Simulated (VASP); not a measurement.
# Sb (Fd-3m) in VASP: settings compared

One crystal, Sb, is run at these levels: r2SCAN, PBE; tasks: electric field gradients.

Everything below comes from runs of VASP 6.6.1. Logs are shortened: lines on timing, memory, paths and dates and some standing lists are left out, and cuts for length are marked.

### Step 1. The crystal as given

Symmetry: Fd-3m, No. 227, cubic system. Conventional cell: a = 6.989 Å, b = 6.989 Å, c = 6.989 Å, α = 90.00°, β = 90.00°, γ = 90.00°. Around Sb (site symmetry -43m) lie 4 Sb at 3.03 Å.

This isn't the form of Sb at room conditions, which is rhombohedral.

### Step 2. Electric field gradients, r2SCAN

File POSCAR:

```
Sb
1.0
    0.0000000000      3.4945307669      3.4945307669
    3.4945307669      0.0000000000      3.4945307669
    3.4945307669      3.4945307669      0.0000000000
Sb
2
Direct
    0.0000000000      0.0000000000      0.0000000000
    0.2500000000      0.2500000000      0.2500000000
```

File INCAR.step1:

```
SYSTEM = Sb
PREC = Accurate
ENCUT = 520
ISMEAR = -1
SIGMA = 0.05
LREAL = .FALSE.
LASPH = .TRUE.
NELM = 80
NBANDS = 12
GGA = PE
ALGO = Normal
EDIFF = 1E-4
LWAVE = .TRUE.
LCHARG = .FALSE.
```

File INCAR.step2:

```
SYSTEM = Sb
PREC = Accurate
ENCUT = 520
EDIFF = 1E-8
ISMEAR = -1
SIGMA = 0.05
LREAL = .FALSE.
LASPH = .TRUE.
NELM = 80
ALGO = Normal
ISIF = 2
LWAVE = .FALSE.
LCHARG = .FALSE.
METAGGA = R2SCAN
LMIXTAU = .TRUE.
LEFG = .TRUE.
NBANDS = 12
ISTART = 1
```

File KPOINTS:

```
regular mesh
0
G
  10 10 10
  0 0 0
```

Potentials or basis: VASP PAW PBE potentials, release 64 (Sb).

Command:

```bash
$ cat potpaw_PBE.64/Sb/POTCAR > POTCAR
$ cp INCAR.step1 INCAR
$ mpirun -np 1 vasp_std > vasp.out
$ cp INCAR.step2 INCAR
$ mpirun -np 1 vasp_std > vasp.out
```

OUTCAR:

```text
SYSTEM = Sb
   PREC = Accurate
   ENCUT = 520
   EDIFF = 1E-8
   ISMEAR = -1
   LREAL = .FALSE.
   LASPH = .TRUE.
   NELM = 80
   ISIF = 2
   METAGGA = R2SCAN
   ISTART = 1

 ion  position               nearest neighbor table
   1  0.000  0.000  0.000-   2 3.03   2 3.03   2 3.03   2 3.03
   2  0.250  0.250  0.250-   1 3.03   1 3.03   1 3.03   1 3.03

  LATTYP: Found a face centered cubic cell.
 ALAT       =     6.9890615338

  Lattice vectors:

 A1 = (   0.0000000000,   3.4945307669,   3.4945307669)
 A2 = (   3.4945307669,   0.0000000000,   3.4945307669)
 A3 = (   3.4945307669,   3.4945307669,   0.0000000000)

Analysis of symmetry for initial positions (statically):
=====================================================================
 Subroutine PRICEL returns:
 Original cell was already a primitive cell.

 Routine SETGRP: Setting up the symmetry group for a
 face centered cubic supercell.

 Subroutine GETGRP returns: Found 48 space group operations
 (whereof 24 operations were pure point group operations)
 out of a pool of 48 trial point group operations.

The static configuration has the point symmetry T_d .
 The point group associated with its full space group is O_h .

Analysis of symmetry for dynamics (positions and initial velocities):
=====================================================================
 Subroutine PRICEL returns:
 Original cell was already a primitive cell.

 Routine SETGRP: Setting up the symmetry group for a
 face centered cubic supercell.

 Subroutine GETGRP returns: Found 48 space group operations
 (whereof 24 operations were pure point group operations)
 out of a pool of 48 trial point group operations.

The dynamic configuration has the point symmetry T_d .
 The point group associated with its full space group is O_h .

 Subroutine INISYM returns: Found 48 space group operations
 (whereof 24 operations are pure point group operations),
 and found     1 'primitive' translations

----------------------------------------------------------------------------------------

                                     Primitive cell

  volume of cell :      85.3486

  direct lattice vectors                    reciprocal lattice vectors
     0.000000000  3.494530767  3.494530767    -0.143080726  0.143080726  0.143080726
     3.494530767  0.000000000  3.494530767     0.143080726 -0.143080726  0.143080726
     3.494530767  3.494530767  0.000000000     0.143080726  0.143080726 -0.143080726

  length of vectors
     4.942012805  4.942012805  4.942012805     0.247823087  0.247823087  0.247823087

  position of ions in fractional coordinates (direct lattice)
     0.000000000  0.000000000  0.000000000
     0.250000000  0.250000000  0.250000000

  ion indices of the primitive-cell ions
   primitive index   ion index
                 1           1
                 2           2

----------------------------------------------------------------------------------------

 KPOINTS: regular mesh

Automatic generation of k-mesh.
 Grid dimensions read from file:
 generate k-points for:   10   10   10

 Generating k-lattice:

  Cartesian coordinates                     Fractional coordinates (reciprocal lattice)
    -0.014308073  0.014308073  0.014308073     0.100000000  0.000000000  0.000000000
     0.014308073 -0.014308073  0.014308073     0.000000000  0.100000000  0.000000000
     0.014308073  0.014308073 -0.014308073     0.000000000  0.000000000  0.100000000

  Length of vectors
     0.024782309  0.024782309  0.024782309

  Shift w.r.t. Gamma in fractional coordinates (k-lattice)
     0.000000000  0.000000000  0.000000000

 Subroutine IBZKPT returns following result:
 ===========================================

 Found     47 irreducible k-points:

 Following reciprocal coordinates:
[... 34 lines left out ...]
 SYSTEM =  Sb
   PREC   = accura    normal or accurate (medium, high low for compatibility)
   ISTART =      1    job   : 0-new  1-cont  2-samecut
   ICHARG =      0    charge: 1-file 2-atom 10-const
   ISPIN  =      1    spin polarized calculation?
   LNONCOLLINEAR =      F non collinear calculations
   LSORBIT =      F    spin-orbit coupling
   LASPH  =      T    aspherical Exc in radial PAW
   ENCUT  =  520.0 eV  38.22 Ry    6.18 a.u.   9.19  9.19  9.19*2*pi/ulx,y,z
   NELM   =     80;   NELMIN=  2; NELMDL=  0     # of ELM steps
   EDIFF  = 0.1E-07   stopping-criterion for ELM
   LREAL  =      F    real-space projection
   EDIFFG = 0.1E-06   stopping-criterion for IOM
   NSW    =      0    number of steps for IOM
   IBRION =     -1    ionic relax: 0-MD 1-quasi-New 2-CG
   NFREE  =      0    steps in history (QN), initial steepest desc. (CG)
   ISIF   =      2    stress and relaxation
   ISYM   =      2    0-nonsym 1-usesym 2-fastsym
   POTIM  = 0.5000    time-step for ionic-motion
   TEBEG  =    0.0;   TEEND  =   0.0 temperature during run
   PSTRESS=    0.0 pullay stress
   NELECT =      10.0000    total number of electrons
   NUPDOWN=      -1.0000    fix difference up-down
   EMIN   =  10.00;   EMAX   =-10.00  energy-range for DOS
   EFERMI =   0.00;   METHOD = LEGACY
   ISMEAR =    -1;   SIGMA  =   0.05  broadening in eV -4-tet -1-fermi 0-gaus
   EFERMI_NEDOS =   21; number of points for ismear=-14 and -15
   IALGO  =     38    algorithm
   IMIX   =      4    mixing-type and parameters
     AMIX     =   0.40;   BMIX     =  1.00
     AMIX_MAG =   1.60;   BMIX_MAG =  1.00
  volume/ion in A,a.u.               =      42.67       287.98
  Fermi-wavevector in a.u.,A,eV,Ry     =   0.801080  1.513822  8.731258  0.641729
  Thomas-Fermi vector in A             =   1.908499
   LORBIT       =      0    0 simple, 1 ext, 2 COOP (PROOUT), +10 PAW based schemes
   METAGGA = R2SCAN    functional components
   LHFCALC =     F    Hartree Fock is set to
   AEXX    =    0.0000 exact exchange contribution
   IVDW    =     0    specifies the selected vdW correction
   LEPSILON=     F    determine dielectric tensor
   LRPA    =     F    only Hartree local field effects (RPA)
 non-spin polarized calculation
  energy-cutoff  :      520.00
  volume of cell :       85.35
 maximum number of plane-waves:      2332
 NGX is ok and might be reduce to    40
   NGX = 19   NGY = 19   NGZ = 19

 number of electron       9.9999999 magnetization

 Free energy of the ion-electron system (eV)
  ---------------------------------------------------
  ext. energy  EPLUGINS =         0.00000000
  ---------------------------------------------------
  free energy    TOTEN  =       -50.63517791 eV

  energy without entropy =      -50.62171239  energy(sigma->0) =      -50.62844515

 E-fermi :   3.7556     XC(G=0):  -8.2879

 val. band max:        3.7312966585   @ k =   0.4000   0.3000   0.0000
 cond. band min:       3.8222693681   @ k =   0.3000   0.2000   0.0000
 fundamental gap:      0.0909727096
 Fermi energy:         3.7555992903

 k-point     1 :       0.0000    0.0000    0.0000
  band No.  band energies     occupation
      1      -8.2122      2.00000
      2      -1.6322      2.00000
      3       1.8570      2.00000
      4       1.8570      2.00000
      5       1.8570      2.00000
      6       4.3014      0.00004
      7       4.3014      0.00004
      8       4.3014      0.00004
      9       8.0541      0.00000
     10      10.4604      0.00000
     11      10.4604      0.00000
     12      11.7300      0.00000
[... 331 lines left out ...]
 k-point    24 :       0.4000    0.3000    0.0000
  band No.  band energies     occupation
      1      -7.0263      2.00000
      2      -4.5574      2.00000
      3       0.2808      2.00000
      4       0.4386      2.00000
      5       3.4101      1.99801
      6       3.7313      1.23835
      7       6.9709      0.00000
      8       7.0777      0.00000
      9       9.0505      0.00000
     10      10.9959      0.00000
     11      11.7887      0.00000
     12      13.1595      0.00000

 [... further k-points ...]

------------------------ aborting loop because EDIFF is reached ----------------------------------------

  FORCE on cell =-STRESS in cart. coord.  units (eV):
  Direction    XX          YY          ZZ          XY          YZ          ZX
  --------------------------------------------------------------------------------------
  -------------------------------------------------------------------------------------
  Total       -0.3366114     -0.3366114     -0.3366114      0.0000000      0.0000000      0.0000000
  in kB       -6.3189186     -6.3189186     -6.3189186      0.0000000      0.0000000      0.0000000
  external PRESSURE =      -6.3189186 kB  Pullay stress =       0.0000000 kB

 VOLUME and BASIS-vectors are now :
 -----------------------------------------------------------------------------
  energy-cutoff  :      520.00
  volume of cell :       85.35
      direct lattice vectors                 reciprocal lattice vectors
     0.000000000  3.494530767  3.494530767    -0.143080726  0.143080726  0.143080726
     3.494530767  0.000000000  3.494530767     0.143080726 -0.143080726  0.143080726
     3.494530767  3.494530767  0.000000000     0.143080726  0.143080726 -0.143080726

 POSITION                                       TOTAL-FORCE (eV/Angst)
 -----------------------------------------------------------------------------------
      0.00000      0.00000      0.00000         0.000000     -0.000000      0.000000
      1.74727      1.74727      1.74727        -0.000000      0.000000     -0.000000
 -----------------------------------------------------------------------------------
    total drift:                               -0.000000      0.000000      0.000000

  FREE ENERGIE OF THE ION-ELECTRON SYSTEM (eV)
  ---------------------------------------------------
  free  energy   TOTEN  =       -50.6351779119 eV

  energy  without entropy=      -50.6217123938  energy(sigma->0) =      -50.62844515

 Electric field gradients (V/A^2)
---------------------------------------------------------------------
 ion       V_xx      V_yy      V_zz      V_xy      V_xz      V_yz
---------------------------------------------------------------------
   1       0.000    -0.000    -0.000    -0.000    -0.000    -0.000
   2       0.000    -0.000    -0.000    -0.000    -0.000    -0.000
---------------------------------------------------------------------

 Electric field gradients after diagonalization (V/A^2)
 (convention: |V_zz| > |V_xx| > |V_yy|)
----------------------------------------------------------------------
 ion       V_xx      V_yy      V_zz     asymmetry (V_yy - V_xx)/ V_zz
----------------------------------------------------------------------
   1       0.000     0.000    -0.000       0.000
   2       0.000     0.000    -0.000       0.000
----------------------------------------------------------------------

           NMR quadrupolar parameters

 Cq : quadrupolar parameter    Cq=e*Q*V_zz/h
 eta: asymmetry parameters     (V_yy - V_xx)/ V_zz
 Q  : nuclear electric quadrupole moment in mb (millibarn)
----------------------------------------------------------------------
 ion       Cq(MHz)       eta       Q (mb)
----------------------------------------------------------------------
   1      -0.000       0.000       1.000
   2      -0.000       0.000       1.000
----------------------------------------------------------------------
```

Run time: 4.3 min. Hardware: 1 thread of Intel Xeon Platinum 8175M at 2.50GHz (Skylake/Cascade Lake), shared host; peak memory 0.26 GiB.

Results:

```
Free energy            : -50.6352 eV
Pressure               : -0.6 GPa
Band gap on the k mesh : none (metal or under the smearing width)
```

Levels at points of the mesh, in eV from the Fermi level:
```tsv
k point	band 2	band 3	band 4	band 5	band 6	band 7	band 8	band 9
(0.00, 0.00, 0.00)	-5.39	-1.90	-1.90	-1.90	0.55	0.55	0.55	4.30
(0.50, 0.00, 0.00)	-8.34	-2.71	-2.71	-2.24	1.65	1.65	4.21	5.99
(0.50, 0.50, 0.00)	-9.68	-3.58	-3.58	-0.40	-0.40	4.38	4.38	6.50
```

Electric field gradients, principal values (V/Å²):
| atom | Vxx | Vyy | Vzz |
| --- | --- | --- | --- |
| 1 Sb | 0.000 | 0.000 | 0.000 |
| 2 Sb | 0.000 | 0.000 | 0.000 |

Caveat: the PAW data sets were made with another functional, which shifts forces and pressure a little.

### Step 3. Electric field gradients, PBE

File INCAR:

```
SYSTEM = Sb
PREC = Accurate
ENCUT = 520
EDIFF = 1E-8
ISMEAR = -1
SIGMA = 0.05
LREAL = .False.
LASPH = .True.
NELM = 100
ALGO = Fast
ISIF = 2
LWAVE = .False.
LCHARG = .False.
GGA = PE
LEFG = .True.
NBANDS = 12
```

File KPOINTS:

```
Automatic mesh
0
Gamma
  10 10 10
  0 0 0
```

POSCAR is that of step 2.

Potentials or basis: VASP PAW PBE potentials, release 64 (Sb).

Command:

```bash
$ cat potpaw_PBE.64/Sb/POTCAR > POTCAR
$ mpirun -np 1 vasp_std > vasp.out
```

OUTCAR:

```text
SYSTEM = Sb
   PREC = Accurate
   ENCUT = 520
   EDIFF = 1E-8
   ISMEAR = -1
   LREAL = .False.
   LASPH = .True.
   NELM = 100
   ISIF = 2
   GGA = PE

 ion  position               nearest neighbor table
   1  0.000  0.000  0.000-   2 3.03   2 3.03   2 3.03   2 3.03
   2  0.250  0.250  0.250-   1 3.03   1 3.03   1 3.03   1 3.03

  LATTYP: Found a face centered cubic cell.
 ALAT       =     6.9890615338

  Lattice vectors:

 A1 = (   0.0000000000,   3.4945307669,   3.4945307669)
 A2 = (   3.4945307669,   0.0000000000,   3.4945307669)
 A3 = (   3.4945307669,   3.4945307669,   0.0000000000)

Analysis of symmetry for initial positions (statically):
=====================================================================
 Subroutine PRICEL returns:
 Original cell was already a primitive cell.

 Routine SETGRP: Setting up the symmetry group for a
 face centered cubic supercell.

 Subroutine GETGRP returns: Found 48 space group operations
 (whereof 24 operations were pure point group operations)
 out of a pool of 48 trial point group operations.

The static configuration has the point symmetry T_d .
 The point group associated with its full space group is O_h .

Analysis of symmetry for dynamics (positions and initial velocities):
=====================================================================
 Subroutine PRICEL returns:
 Original cell was already a primitive cell.

 Routine SETGRP: Setting up the symmetry group for a
 face centered cubic supercell.

 Subroutine GETGRP returns: Found 48 space group operations
 (whereof 24 operations were pure point group operations)
 out of a pool of 48 trial point group operations.

[... 509 lines left out ...]
      3       0.6113      2.00000
      4       0.7678      2.00000
      5       3.4847      1.99739
      6       3.7926      1.23591
      7       6.9038      0.00000
      8       7.0112      0.00000
      9       8.8417      0.00000
     10      10.7516      0.00000
     11      11.4631      0.00000
     12      12.7948      0.00000

 [... further k-points ...]

------------------------ aborting loop because EDIFF is reached ----------------------------------------

  FORCE on cell =-STRESS in cart. coord.  units (eV):
  Direction    XX          YY          ZZ          XY          YZ          ZX
  --------------------------------------------------------------------------------------
  -------------------------------------------------------------------------------------
  Total        0.0121489      0.0121489      0.0121489     -0.0000000      0.0000000      0.0000000
  in kB        0.2280617      0.2280617      0.2280617     -0.0000000      0.0000000      0.0000000
  external PRESSURE =       0.2280617 kB  Pullay stress =       0.0000000 kB

 VOLUME and BASIS-vectors are now :
 -----------------------------------------------------------------------------
  energy-cutoff  :      520.00
  volume of cell :       85.35
      direct lattice vectors                 reciprocal lattice vectors
     0.000000000  3.494530767  3.494530767    -0.143080726  0.143080726  0.143080726
     3.494530767  0.000000000  3.494530767     0.143080726 -0.143080726  0.143080726
     3.494530767  3.494530767  0.000000000     0.143080726  0.143080726 -0.143080726

 POSITION                                       TOTAL-FORCE (eV/Angst)
 -----------------------------------------------------------------------------------
      0.00000      0.00000      0.00000        -0.000000     -0.000000     -0.000000
      1.74727      1.74727      1.74727         0.000000      0.000000      0.000000
 -----------------------------------------------------------------------------------
    total drift:                               -0.000000      0.000000      0.000000

  FREE ENERGIE OF THE ION-ELECTRON SYSTEM (eV)
  ---------------------------------------------------
  free  energy   TOTEN  =        -7.6644935742 eV

  energy  without entropy=       -7.6511803017  energy(sigma->0) =       -7.65783694

 Electric field gradients (V/A^2)
---------------------------------------------------------------------
 ion       V_xx      V_yy      V_zz      V_xy      V_xz      V_yz
---------------------------------------------------------------------
   1       0.000    -0.000     0.000    -0.000    -0.000    -0.000
   2       0.000    -0.000     0.000    -0.000    -0.000    -0.000
---------------------------------------------------------------------

 Electric field gradients after diagonalization (V/A^2)
 (convention: |V_zz| > |V_xx| > |V_yy|)
----------------------------------------------------------------------
 ion       V_xx      V_yy      V_zz     asymmetry (V_yy - V_xx)/ V_zz
----------------------------------------------------------------------
   1       0.000     0.000    -0.000       0.000
   2       0.000     0.000    -0.000       0.000
----------------------------------------------------------------------

           NMR quadrupolar parameters

 Cq : quadrupolar parameter    Cq=e*Q*V_zz/h
 eta: asymmetry parameters     (V_yy - V_xx)/ V_zz
 Q  : nuclear electric quadrupole moment in mb (millibarn)
----------------------------------------------------------------------
 ion       Cq(MHz)       eta       Q (mb)
----------------------------------------------------------------------
   1      -0.000       0.000       1.000
   2      -0.000       0.000       1.000
----------------------------------------------------------------------
```

OSZICAR:

```text
N       E                     dE             d eps       ncg     rms          rms(c)
DAV:   1     0.279985481751E+02    0.27999E+02   -0.31445E+03  1128   0.599E+02
DAV:   2    -0.594166359260E+01   -0.33940E+02   -0.32975E+02  1492   0.971E+01
DAV:   3    -0.766403781878E+01   -0.17224E+01   -0.17120E+01  1376   0.229E+01
DAV:   4    -0.768442437767E+01   -0.20387E-01   -0.20384E-01  1280   0.307E+00
DAV:   5    -0.768483558343E+01   -0.41121E-03   -0.41120E-03  1376   0.472E-01    0.249E+00
RMM:   6    -0.767166028367E+01    0.13175E-01   -0.48425E-03  1136   0.395E-01    0.150E+00
RMM:   7    -0.766398599080E+01    0.76743E-02   -0.15258E-02  1205   0.715E-01    0.673E-02
RMM:   8    -0.766438791764E+01   -0.40193E-03   -0.17645E-03  1177   0.295E-01    0.189E-02
RMM:   9    -0.766447441809E+01   -0.86500E-04   -0.50134E-04  1325   0.150E-01    0.157E-02
RMM:  10    -0.766449017439E+01   -0.15756E-04   -0.72072E-05  1209   0.556E-02    0.745E-03
RMM:  11    -0.766449305668E+01   -0.28823E-05   -0.16159E-05  1291   0.268E-02    0.152E-03
RMM:  12    -0.766449370371E+01   -0.64703E-06   -0.24571E-06  1319   0.112E-02    0.110E-03
RMM:  13    -0.766449361034E+01    0.93362E-07   -0.45081E-07  1267   0.475E-03    0.136E-04
RMM:  14    -0.766449358257E+01    0.27777E-07   -0.71364E-08  1220   0.192E-03    0.150E-04
RMM:  15    -0.766449357417E+01    0.83972E-08   -0.21629E-08   955   0.101E-03
   1 F= -.76644936E+01 E0= -.76578369E+01  d E =-.133133E-01
```

It took 1.9 min on 1 thread of Intel Xeon Platinum 8175M at 2.50GHz (Skylake/Cascade Lake), shared host; peak memory 0.25 GiB.

Results:

```
Free energy            : -7.6645 eV
Pressure               : 0.0 GPa
Band gap on the k mesh : none (metal or under the smearing width)
```

Electric field gradients, principal values (V/Å²):
```csv
atom,Vxx,Vyy,Vzz
1 Sb,0.000,0.000,0.000
2 Sb,0.000,0.000,0.000
```

Spin-orbit coupling is left out, which matters for the levels of Sb.
